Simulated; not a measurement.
Two states of VO2

```yaml
crystal:
  lattice:
    - [4.48267, 0.00000, 0.00000]
    - [0.00000, 4.48267, 0.00000]
    - [0.00000, 0.00000, 2.94669]
  atoms:
    - { symbol: V, position: [0.00000, 0.00000, 0.00000] }
    - { symbol: V, position: [0.50000, 0.50000, 0.50000] }
    - { symbol: O, position: [0.30400, 0.30400, 0.00000] }
    - { symbol: O, position: [0.69600, 0.69600, 0.00000] }
    - { symbol: O, position: [0.80400, 0.19600, 0.50000] }
    - { symbol: O, position: [0.19600, 0.80400, 0.50000] }
```

Single point with r2SCAN, with U_eff = 2.65 eV on V d (all-electron-ortho-atomic projectors). Cutoff 500 eV, PAW datasets, 5×5×8 Γ-centred k mesh, fermi-dirac filling (width 0.1 eV).

State A: V1 up, V2 down (collinear spin). State B: V1 up, V2 up (collinear spin).

**Question.** Compare the two self-consistent states.

**Answer.** State B is lower by 8.0 meV an atom at zero smearing.

| state | free energy (meV/atom) | largest moment in a small sphere (μB) | net moment (μB/cell) | gap on mesh (eV) | pressure (GPa) | largest force (eV/Å) |
| --- | --- | --- | --- | --- | --- | --- |
| A | 8.1 | 0.83 | 0.00 | 1.54 | 1.9 | 0.63 |
| B | 0.0 | 0.88 | 2.00 | 1.21 | 1.9 | 0.62 |

Origin: a known structure type with other elements, at an estimated volume, so it need not be a known compound. Caveats: an odd or shifted mesh can miss the band edges, so this level's true gap may be smaller.

Of two timed runs behind this (inputs of 6 atoms), the shorter took 51 s of wall time and the longer 53 s, on one thread of Intel Xeon 6975P-C (Granite Rapids). Launch command: `dft run input.yaml --threads 1 --pin off --max-ram 2560MiB --backend cpu --events-out ev --progress --plain --runs-dir out`. The hosts were shared, and the program was a development build.
